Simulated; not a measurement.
# Thickness series of a Cu/hBN/Cu junction, part 4 of 6

Aim: the conductance of Cu/hBN/Cu junctions as the barrier thickens. Both electrodes are Cu fcc(111); the barrier is hBN sheets (three sheets in the relaxed core). In the first transport cell, after relaxation, the nearest pair of electrode and barrier is Cu–N at 2.96 Å, along the normal, too long for a bond, at the lower face and Cu–N at 2.94 Å, along the normal, too long for a bond, at the upper one. A gap without bonds adds to the barrier. All share a net of side 2.567 Å, which strains the lower electrode by +0.0 % and the barrier by +2.3 %, against typed lattice constants near PBE's. The first steps treat the bulk electrodes alone.

PBE+D3(BJ) DFT, plane waves, PAW files (the session's first sound run).

So far, transmission at the Fermi level (a spin, zone mean): step 4 (T(E) of the junction) 1.8e-4. Also channels of the lower lead: step 4 0.824.

## (5) Conductance on a fine mesh, atomic planes in the barrier 1, gap between the electrodes 5.89 Å

Level of this step: PBE DFT, plane waves, PAW files; ballistic transmission by layer matching between semi-infinite leads.

System of this step: Cu/hBN/Cu. The cell holds 18 atoms: 16 Cu, 1 B and 1 N. Cell: a = 2.567 Å, b = 2.567 Å, c = 48.299 Å, α = 90.0°, β = 90.0°, γ = 120.0°. Regions: left electrode, 8 atoms (8 Cu); barrier, 2 atoms (1 B and 1 N); right electrode, 8 atoms (8 Cu). Vacuum lies along c.

The conductance needs T(E) within ten thermal energies of the Fermi level, on steps under 1.5 kT, and a finer mesh (36×36), since the current can rest on few wavevectors.

File input.yaml:

```yaml
crystal:
  lattice:
    - [2.567, 0.0, 0.0]
    - [-1.2835, 2.2230872115, 0.0]
    - [0.0, 0.0, 48.2988956149]
  atoms:
    - { symbol: Cu, position: [0.66666667, 0.33333333, 0.1449308501] }
    - { symbol: Cu, position: [0.0, 0.0, 0.1869702524] }
    - { symbol: Cu, position: [0.33333333, 0.66666667, 0.2290096548] }
    - { symbol: Cu, position: [0.66666667, 0.33333333, 0.2710490571] }
    - { symbol: Cu, position: [0.0, 0.0, 0.3130884595] }
    - { symbol: Cu, position: [0.33333333, 0.66666667, 0.3551278618] }
    - { symbol: Cu, position: [0.66666667, 0.33333333, 0.3971672641] }
    - { symbol: Cu, position: [0.0, 0.0, 0.4390532095] }
    - { symbol: B, position: [0.66666667, 0.33333333, 0.5003308574] }
    - { symbol: "N", position: [0.0, 0.0, 0.4999910646] }
    - { symbol: Cu, position: [0.0, 0.0, 0.5609569486] }
    - { symbol: Cu, position: [0.33333333, 0.66666667, 0.6028327359] }
    - { symbol: Cu, position: [0.66666667, 0.33333333, 0.6448721382] }
    - { symbol: Cu, position: [0.0, 0.0, 0.6869115405] }
    - { symbol: Cu, position: [0.33333333, 0.66666667, 0.7289509429] }
    - { symbol: Cu, position: [0.66666667, 0.33333333, 0.7709903452] }
    - { symbol: Cu, position: [0.0, 0.0, 0.8130297476] }
    - { symbol: Cu, position: [0.33333333, 0.66666667, 0.8550691499] }
kpoints:
  mp_grid: { grid: [12, 12, 1] }
scf:
  occupations: { method: fermi_dirac, width: 0.1 }
  max_iter: 150
hamiltonian:
  xc: pbe
output:
  transmission:
    kmesh: [36, 36]
    e_range: [-0.26, 0.27]
    de: 0.0375
    leads: [[3, 4], [14, 15]]
```

Run with:

```sh
dft run input.yaml --threads 4 --pin off --max-ram 12288MiB --backend cpu --events-out ev --progress --plain --runs-dir out
```

Numbers of over 12 decimals in the logs are rounded to 6 here.

Output:

```text
[...]
Crystal: 18 atoms, lattice volume = 275.626 Å³
Basis set: ecut = 420 eV, 5519 PW (Γ)
Bands: 188, of which v1, the nominal top of the filled ones, is band 156 counted from 1 (155 counted from 0)
Symmetry: 6 space group operations
[...]
k-points: 19 of 144 (time reversal used)
[...]
SCF iter   1: F=—  HF=-106543.214066 eV  |F-HF|=—  |Δ(HF+E_count)|=         —  Δρ=6.91e-3  dr2=3.33e0  ethr=1.77e-3  ⟨swp⟩=6.0  Hψ=13536  notcnv=0  defer=217
[...]
SCF iter  11: F=-106543.178293 eV  HF=-106543.178293 eV  |F-HF|=1.12e-8  |Δ(HF+E_count)|=   1.79e-9  Δρ=2.66e-6  dr2=3.33e-8  ethr=3.21e-11  ⟨swp⟩=11.0  Hψ=14623  notcnv=0
SCF 1 converged in 11 iterations: F = -106543.178293 eV  dr2 = 3.33e-8
[...]
transmission: 370 of 3683 steps passed
transmission: 739 of 3683 steps passed
[...]
transmission: 3683 of 3683 steps passed
SCF converged after 11 iterations
Free energy (F): -106543.178293 eV
[...]
Internal energy: -106542.977633 eV  (E = F + TS)
E sigma→0 (E₀):  -106543.077963 eV
Entropy (-TS):   -0.200660 eV (-11.148 meV/atom)
Fermi energy:    10.846732 eV
[...]
--- Band table (eV; the first three rows and the last of 19) ---
  k-point 0: bands = [... 152 lower, 9.0633, 9.0633, 9.2033, 9.2033, 9.2046, 9.2046, 9.2610, 9.2610, ... 28 higher]
  k-point 1: bands = [... 152 lower, 9.0664, 9.0678, 9.2084, 9.2095, 9.2169, 9.2669, 9.2670, 9.3067, ... 28 higher]
  k-point 2: bands = [... 152 lower, 9.1938, 9.2207, 9.2216, 9.2750, 9.2824, 9.2825, 9.7181, 9.8215, ... 28 higher]
  k-point 18: bands = [... 152 lower, 13.9755, 13.9958, 13.9999, 14.1459, 14.1467, 14.1479, 14.1495, 14.3461, ... 28 higher]
--- Transmission ---
  basis      : 55 plane waves across, 29 finite elements along
  points     : 127, standing for a mesh of 36 x 36
  filling    : by the input's occupations and mesh, since the crystals that have channels conduct as metals do. If one of these is a semiconductor, that mesh has misplaced its level
[...]
filled         : 12.6 meV under the level at which it is neutral
    channels       : 8.217593e-1 a spin
    conductance    : 1.1187e15 S/m² at 300 K; may be off by some 0.0 % by where its bands' edges are placed, 1.5 % from the k-mesh, 0.4 % from the distance to neutral
    slowest decay  : 0.0191 /Å at (0.3056, 0.2222)
[...]
filled         : 12.1 meV under the level at which it is neutral
    channels       : 8.310185e-1 a spin
[...]
slowest decay  : 0.0732 /Å at (0.2778, 0.2500)
  junction   : crystal 0 to crystal 1, 14.81 to 32.86 Å
    transmission   : 8.565469e-2 a spin
    conductance    : 1.1632e14 S/m² at 300 K (1.1925e14 on every other point, 1.1630e14 on every other energy)
    error estimate : 0.0 % from the energy spacing and 0.0 % from band edges of the leads and from resonances (wavevectors taken as independent; lower de), 3.4 % from the k-mesh, 2.4 % from the steps of its leads' Hamiltonians or their offsets (lay more layers), 0.4 % from the distance to neutral
    resistance     : 7.7034e-3 Ω µm² beyond half of each lead's own
```

The job ended after 87 s (4 threads of Arm Neoverse V1, shared host; peak memory 1.7 GiB).

This step gave:

```
free energy                                         : -106543.1783 eV
Fermi energy                                        : 10.85 eV
transmission at the Fermi level (a spin, zone mean) : 0.08565
channels of the lower lead                          : 0.8218
channels of the upper lead                          : 0.8310
potential step in the lower lead                    : 19.2 meV
ballistic conductance of the lower lead             : 1.12e15 S/m²
potential step in the upper lead                    : 21 meV
ballistic conductance of the upper lead             : 1.12e15 S/m²
junction conductance                                : 1.16e14 S/m²
error estimates by source, in the log's order       : 0, 0, 3.4, 2.4, 0.4 %
resistance-area product beyond the leads            : 0.007703 Ω um²
```

One spin. The transmission, zone mean by energy, zero at the Fermi level:

```tsv
energy (eV)	transmission, zone mean
-0.260	0.0816
-0.223	0.0823
-0.185	0.0829
-0.147	0.0830
-0.110	0.0828
-0.072	0.0839
-0.035	0.0849
0.003	0.0857
0.040	0.0865
0.077	0.0880
0.115	0.0894
0.152	0.0908
0.190	0.0917
0.228	0.0921
0.265	0.0922
```

One spin. Open channels, zone mean against energy, zero at the Fermi level:

```tsv
energy (eV)	lower lead	upper lead
-0.260	0.799	0.799
-0.223	0.799	0.799
-0.185	0.799	0.799
-0.147	0.799	0.799
-0.110	0.799	0.799
-0.072	0.803	0.803
-0.035	0.812	0.812
0.003	0.822	0.831
0.040	0.836	0.836
0.077	0.836	0.836
0.115	0.836	0.836
0.152	0.836	0.836
0.190	0.836	0.836
0.228	0.840	0.840
0.265	0.840	0.840
```

Transmission over k1 and k2. At 0.0025 eV from the Fermi level.

Ten even steps from '_' (0.000) to '@' (0.389), each cell a mean:
```
----..____________________________..::----::________________________..--
::..__________................__________......________________________..
________........::::::::::::::........__________________________________
______......::::::::::::::::::::::::::......____________________________
______....::::::----------------------::::::....________________________
____....::::::------==================----::::::....____________________
______..::::::----====++++**********++====----::::::....________________
______....::::----==++****##%%%%%%%%##**++++==----::::....______________
..____....::::----==++**##%%@@**++++**@@%%**++====--::::::..______......
--..____..::::----==++**##@@@@________..##@@##**++==----::::..______::--
==--______..::::----==++**%%@@..__________++@@##**++==----::....____..--
----::______..::::----==++**%%@@--__________@@%%##++====--::::....____..
::::::..____....::::----==++**##@@##--....--@@@@##**++==----::::..______
________________..::::----====++**##%%@@@@@@@@%%##**++==----::::....____
__________________....::::----====++****######****++====----::::::..____
____________________....::::::----======++++++++++======----::::::....__
________________________....::::::--------========--------::::::....____
____________________________......::::::::------------::::::::......____
__________________________________......::::::::::::::::::::......______
..__________________________....________......................__________
--::__________________________::::::..______________________________..::
==--::..____________________..::--------::..______________________..::--
```
Columns: k1 (b1) from -0.5 to 0.472; rows upwards: k2 (b2) from -0.5 to 0.472.

G = 1.2e14 S/m² (1/G = 0.00860 Ω µm²). The largest error estimate is 3.4 %, from the mesh across the current. In the worse lead the potential repeats within 21 meV, which the program lets pass. By hand, Landauer's formula with T at one energy: G = (e²/h) ΣT / A = 3.874e-5 S × 0.171 / 5.707 Å² = 1.2e14 S/m², with T summed over both spins. The printed value averages T over the Fermi window and is 1.0 times this.

## (6) Conductance on a fine mesh, 22 atoms

System of this step: Cu/hBN/Cu. The cell holds 22 atoms: 16 Cu, 3 B and 3 N. Its edges and angles: a = 2.567 Å, b = 2.567 Å, c = 54.986 Å, α = 90.0°, β = 90.0°, γ = 120.0°. Regions: left electrode, 8 atoms (8 Cu); barrier, 6 atoms (3 B and 3 N); right electrode, 8 atoms (8 Cu). Vacuum lies along c.

Barrier layers are added or taken out in the middle, and the relaxed faces stay.

File input.yaml:

```yaml
crystal:
  lattice:
    - [2.567, 0.0, 0.0]
    - [-1.2835, 2.2230872115, 0.0]
    - [0.0, 0.0, 54.985674541]
  atoms:
    - { symbol: Cu, position: [0.66666667, 0.33333333, 0.1273058857] }
    - { symbol: Cu, position: [0.0, 0.0, 0.1642328985] }
    - { symbol: Cu, position: [0.33333333, 0.66666667, 0.2011599113] }
    - { symbol: Cu, position: [0.66666667, 0.33333333, 0.238086924] }
    - { symbol: Cu, position: [0.0, 0.0, 0.2750139368] }
    - { symbol: Cu, position: [0.33333333, 0.66666667, 0.3119409495] }
    - { symbol: Cu, position: [0.66666667, 0.33333333, 0.3488679623] }
    - { symbol: Cu, position: [0.0, 0.0, 0.3856601799] }
    - { symbol: B, position: [0.66666667, 0.33333333, 0.439191035] }
    - { symbol: "N", position: [0.0, 0.0, 0.4394822648] }
    - { symbol: "N", position: [0.66666667, 0.33333333, 0.5004026582] }
    - { symbol: B, position: [0.0, 0.0, 0.5003973003] }
    - { symbol: B, position: [0.66666667, 0.33333333, 0.5610953587] }
    - { symbol: "N", position: [0.0, 0.0, 0.5607968879] }
    - { symbol: Cu, position: [0.0, 0.0, 0.6143487429] }
    - { symbol: Cu, position: [0.33333333, 0.66666667, 0.6511320377] }
    - { symbol: Cu, position: [0.66666667, 0.33333333, 0.6880590505] }
    - { symbol: Cu, position: [0.0, 0.0, 0.7249860632] }
    - { symbol: Cu, position: [0.33333333, 0.66666667, 0.761913076] }
    - { symbol: Cu, position: [0.66666667, 0.33333333, 0.7988400887] }
    - { symbol: Cu, position: [0.0, 0.0, 0.8357671015] }
    - { symbol: Cu, position: [0.33333333, 0.66666667, 0.8726941143] }
kpoints:
  mp_grid: { grid: [12, 12, 1] }
scf:
  occupations: { method: fermi_dirac, width: 0.1 }
  max_iter: 150
hamiltonian:
  xc: pbe
output:
  transmission:
    kmesh: [36, 36]
    e_range: [-0.26, 0.27]
    de: 0.0375
    leads: [[3, 4], [18, 19]]
```

Output:

```text
[...]
Crystal: 22 atoms, lattice volume = 313.785 Å³
Basis set: ecut = 420 eV, 6297 PW (Γ)
Bands: 197, of which v1, the nominal top of the filled ones, is band 164 counted from 1 (163 counted from 0)
Symmetry: 6 space group operations
[...]
k-points: 19 of 144 (time reversal used)
[...]
SCF iter   1: F=—  HF=-107627.880978 eV  |F-HF|=—  |Δ(HF+E_count)|=         —  Δρ=5.90e-3  dr2=2.78e0  ethr=1.77e-3  ⟨swp⟩=6.1  Hψ=14107  notcnv=0  defer=163
[...]
SCF iter  11: F=-107627.850450 eV  HF=-107627.850450 eV  |F-HF|=3.65e-8  |Δ(HF+E_count)|=   4.42e-8  Δρ=3.02e-6  dr2=4.70e-8  ethr=3.05e-11  ⟨swp⟩=10.7  Hψ=14647  notcnv=0
SCF 1 converged in 11 iterations: F = -107627.850450 eV  dr2 = 4.70e-8
[...]
transmission: 474 of 4699 steps passed
transmission: 947 of 4699 steps passed
[...]
transmission: 4699 of 4699 steps passed
SCF converged after 11 iterations
Free energy (F): -107627.850450 eV
[...]
Internal energy: -107627.646274 eV  (E = F + TS)
E sigma→0 (E₀):  -107627.748362 eV
Entropy (-TS):   -0.204175 eV (-9.281 meV/atom)
Fermi energy:    10.338988 eV
[...]
--- Band table (eV; the first three rows and the last of 19) ---
  k-point 0: bands = [... 160 lower, 8.5531, 8.5531, 8.6922, 8.6922, 8.6928, 8.6928, 8.7534, 8.7534, ... 29 higher]
  k-point 1: bands = [... 160 lower, 8.5569, 8.5577, 8.6973, 8.6980, 8.7507, 8.7554, 8.7591, 8.7593, ... 29 higher]
  k-point 2: bands = [... 160 lower, 8.7099, 8.7104, 8.7221, 8.7259, 8.7743, 8.7745, 9.2572, 9.2620, ... 29 higher]
  k-point 18: bands = [... 160 lower, 13.4639, 13.4648, 13.4669, 13.4865, 13.4915, 13.6350, 13.6351, 13.6393, ... 29 higher]
--- Transmission ---
  basis      : 55 plane waves across, 37 finite elements along
  points     : 127, standing for a mesh of 36 x 36
[...]
filled         : 12.5 meV under the level at which it is neutral
    channels       : 8.217593e-1 a spin
[...]
slowest decay  : 0.0201 /Å at (0.3056, 0.2222)
[...]
filled         : 10.1 meV under the level at which it is neutral
    channels       : 8.310185e-1 a spin
[...]
slowest decay  : 0.0582 /Å at (0.2778, 0.2500)
  junction   : crystal 0 to crystal 1, 14.81 to 39.55 Å
    transmission   : 1.666420e-4 a spin
[...]
resistance     : 4.4143e0 Ω µm² beyond half of each lead's own
```

It took 1.7 min on 4 threads; peak memory 1.9 GiB; 6.6 min of CPU time.

This step gave:

```yaml
free_energy: -107627.8504 eV
fermi_energy: 10.34 eV
transmission_at_the_fermi_level_a_spin_zone_mean: 1.67e-4
potential_step_in_the_lower_lead: 20.1 meV
potential_step_in_the_upper_lead: 18.1 meV
junction_conductance: 2.26e11 S/m²
error_estimates_by_source_in_the_log_s_order: 0, 0, 7.4, 3.6, 0.5 %
resistance_area_product_beyond_the_leads: 4.414 Ω um²
```

One spin. The transmission, zone mean by energy, zero at the Fermi level:

```tsv
energy (eV)	transmission, zone mean
-0.260	1.6e-4
-0.223	1.6e-4
-0.185	1.6e-4
-0.147	1.6e-4
-0.110	1.6e-4
-0.072	1.6e-4
-0.035	1.6e-4
0.003	1.7e-4
0.040	1.7e-4
0.077	1.7e-4
0.115	1.8e-4
0.152	1.8e-4
0.190	1.8e-4
0.228	1.8e-4
0.265	1.8e-4
```

One spin. Table of open channels, zone mean by energy, zero at the Fermi level:

(Unchanged from step 5.)

Transmission over k1 and k2. At 0.0025 eV from the Fermi level; zeros and values more than six decades under the largest are shown at that floor.

log10 of the mean of each cell; the least values stand at a floor. Values, 12 rows by 16 columns:
```
-4.8 -4.9 -5.5 -5.4 -5.1 -5.1 -5.2 -5.0 -4.8 -5.1 -6.3 -7.6 -8.8 -7.4 -6.4 -5.6
-5.1 -5.5 -4.7 -4.3 -4.2 -4.1 -4.2 -4.4 -4.8 -5.2 -5.4 -6.6 -8.8 -8.8 -8.8 -6.6
-5.7 -4.9 -4.2 -3.9 -3.7 -3.6 -3.6 -3.7 -3.9 -4.2 -4.7 -5.6 -6.4 -8.8 -8.8 -8.8
-5.6 -4.7 -4.1 -3.8 -3.5 -3.2 -3.1 -3.2 -3.4 -3.6 -4.0 -4.4 -5.4 -5.8 -7.6 -7.2
-5.1 -5.0 -4.2 -3.7 -3.4 -3.0 -2.9 -3.0 -2.9 -3.1 -3.5 -3.8 -4.4 -5.2 -5.2 -5.7
-4.8 -5.2 -4.4 -3.9 -3.5 -3.1 -3.0 -5.0 -4.2 -3.0 -3.0 -3.5 -3.9 -4.4 -5.2 -4.8
-5.0 -4.9 -5.1 -4.2 -3.7 -3.3 -3.0 -3.1 -4.4 -3.4 -2.9 -3.2 -3.6 -4.1 -4.8 -5.0
-5.4 -5.9 -5.4 -5.0 -4.2 -3.8 -3.4 -3.1 -2.9 -2.9 -3.0 -3.2 -3.6 -3.9 -4.4 -5.4
-5.8 -8.8 -8.1 -5.9 -5.1 -4.4 -3.9 -3.6 -3.4 -3.3 -3.3 -3.4 -3.7 -4.0 -4.4 -5.4
-5.7 -8.8 -8.8 -8.8 -6.2 -5.5 -4.8 -4.3 -4.0 -3.8 -3.8 -3.8 -3.9 -4.2 -4.6 -5.7
-5.3 -8.8 -8.8 -8.8 -8.8 -6.1 -5.2 -5.1 -5.0 -4.6 -4.4 -4.4 -4.5 -4.8 -5.4 -5.0
-5.0 -5.3 -5.5 -5.9 -6.0 -5.7 -5.3 -4.9 -4.8 -5.0 -5.4 -5.5 -5.6 -5.5 -5.0 -4.8
```
Columns: k1 (b1) from -0.5 to 0.472; rows upwards: k2 (b2) from -0.5 to 0.472.

G = 2.3e11 S/m² (1/G = 4.42 Ω µm²), 0.0019 times the step before of this kind. The largest error estimate is 7.4 %, from the mesh across the current. In the worse lead the potential repeats within 20 meV, which the program lets pass.

## (7) Conductance on a fine mesh, atomic planes in the barrier 5, gap between the electrodes 19.26 Å

System of this step: Cu/hBN/Cu. The cell holds 26 atoms: 16 Cu, 5 B and 5 N. Its edges and angles: a = 2.567 Å, b = 2.567 Å, c = 61.672 Å, α = 90.0°, β = 90.0°, γ = 120.0°. Regions: left electrode, 8 atoms (8 Cu); barrier, 10 atoms (5 B and 5 N); right electrode, 8 atoms (8 Cu). Vacuum lies along c.

Barrier layers are added or taken out in the middle, and the relaxed faces stay.

File input.yaml:

```yaml
crystal:
  lattice:
    - [2.567, 0.0, 0.0]
    - [-1.2835, 2.2230872115, 0.0]
    - [0.0, 0.0, 61.672453467]
  atoms:
    - { symbol: Cu, position: [0.66666667, 0.33333333, 0.1135028624] }
    - { symbol: Cu, position: [0.0, 0.0, 0.1464260978] }
    - { symbol: Cu, position: [0.33333333, 0.66666667, 0.1793493333] }
    - { symbol: Cu, position: [0.66666667, 0.33333333, 0.2122725687] }
    - { symbol: Cu, position: [0.0, 0.0, 0.2451958041] }
    - { symbol: Cu, position: [0.33333333, 0.66666667, 0.2781190396] }
    - { symbol: Cu, position: [0.66666667, 0.33333333, 0.311042275] }
    - { symbol: Cu, position: [0.0, 0.0, 0.3438453303] }
    - { symbol: B, position: [0.66666667, 0.33333333, 0.3915721518] }
    - { symbol: "N", position: [0.0, 0.0, 0.3918318053] }
    - { symbol: "N", position: [0.66666667, 0.33333333, 0.4461469611] }
    - { symbol: B, position: [0.0, 0.0, 0.4461421842] }
    - { symbol: B, position: [0.66666667, 0.33333333, 0.4999962302] }
    - { symbol: "N", position: [0.0, 0.0, 0.5002558836] }
    - { symbol: "N", position: [0.66666667, 0.33333333, 0.5545710395] }
    - { symbol: B, position: [0.0, 0.0, 0.5545662625] }
    - { symbol: B, position: [0.66666667, 0.33333333, 0.6086831899] }
    - { symbol: "N", position: [0.0, 0.0, 0.6084170806] }
    - { symbol: Cu, position: [0.0, 0.0, 0.656162625] }
    - { symbol: Cu, position: [0.33333333, 0.66666667, 0.688957725] }
    - { symbol: Cu, position: [0.66666667, 0.33333333, 0.7218809604] }
    - { symbol: Cu, position: [0.0, 0.0, 0.7548041959] }
    - { symbol: Cu, position: [0.33333333, 0.66666667, 0.7877274313] }
    - { symbol: Cu, position: [0.66666667, 0.33333333, 0.8206506667] }
    - { symbol: Cu, position: [0.0, 0.0, 0.8535739022] }
    - { symbol: Cu, position: [0.33333333, 0.66666667, 0.8864971376] }
kpoints:
  mp_grid: { grid: [12, 12, 1] }
scf:
  occupations: { method: fermi_dirac, width: 0.1 }
  max_iter: 150
hamiltonian:
  xc: pbe
output:
  transmission:
    kmesh: [36, 36]
    e_range: [-0.26, 0.27]
    de: 0.0375
    leads: [[3, 4], [22, 23]]
```

Output:

```text
[...]
Crystal: 26 atoms, lattice volume = 351.944 Å³
Basis set: ecut = 420 eV, 7041 PW (Γ)
Bands: 207, of which v1, the nominal top of the filled ones, is band 172 counted from 1 (171 counted from 0)
Symmetry: 6 space group operations
[...]
k-points: 19 of 144 (time reversal used)
[...]
channels       : 8.217593e-1 a spin
[...]
slowest decay  : 0.0216 /Å at (0.3056, 0.2222)
[...]
filled         : 10.1 meV under the level at which it is neutral
    channels       : 8.310185e-1 a spin
[...]
slowest decay  : 0.0582 /Å at (0.2778, 0.2500)
  junction   : crystal 0 to crystal 1, 14.81 to 46.23 Å
    transmission   : 4.299173e-7 a spin
[...]
resistance     : 1.7103e3 Ω µm² beyond half of each lead's own
[key lines of the parts left out:]
SCF converged after 11 iterations
Free energy (F): -108712.555198 eV
Fermi energy:    9.940584 eV
```

Wall time 2 min (4 threads); peak memory 2.1 GiB; 7.5 min of CPU time.

One spin. Table of transmission, zone mean by energy, zero at the Fermi level:

```tsv
energy (eV)	transmission, zone mean
-0.260	3.8e-7
-0.223	3.8e-7
-0.185	3.9e-7
-0.147	3.9e-7
-0.110	3.9e-7
-0.072	4.1e-7
-0.035	4.2e-7
0.003	4.3e-7
0.040	4.4e-7
0.077	4.6e-7
0.115	4.8e-7
0.152	4.9e-7
0.190	5.0e-7
0.228	5.0e-7
0.265	4.9e-7
```

G = 5.8e8 S/m² (1/G = 1710 Ω µm²), 0.0026 times the step before of this kind. The largest error estimate is 11 %, from the mesh across the current. In the worse lead the potential repeats within 20 meV, which the program lets pass, though it still puts 5.8 % of error on the junction's conductance through them.

(Continued in part 5 of 6.)

[Logs are printed without paths, hosts, clocks, repeated set-up lines and the standing remarks that a program may print on its own settings, such as how far it seeks lower states.]

[Hosts, paths, dates, database ids (printed as entryN), source tags and the programs' standing remarks are cut or masked in the printed files.]
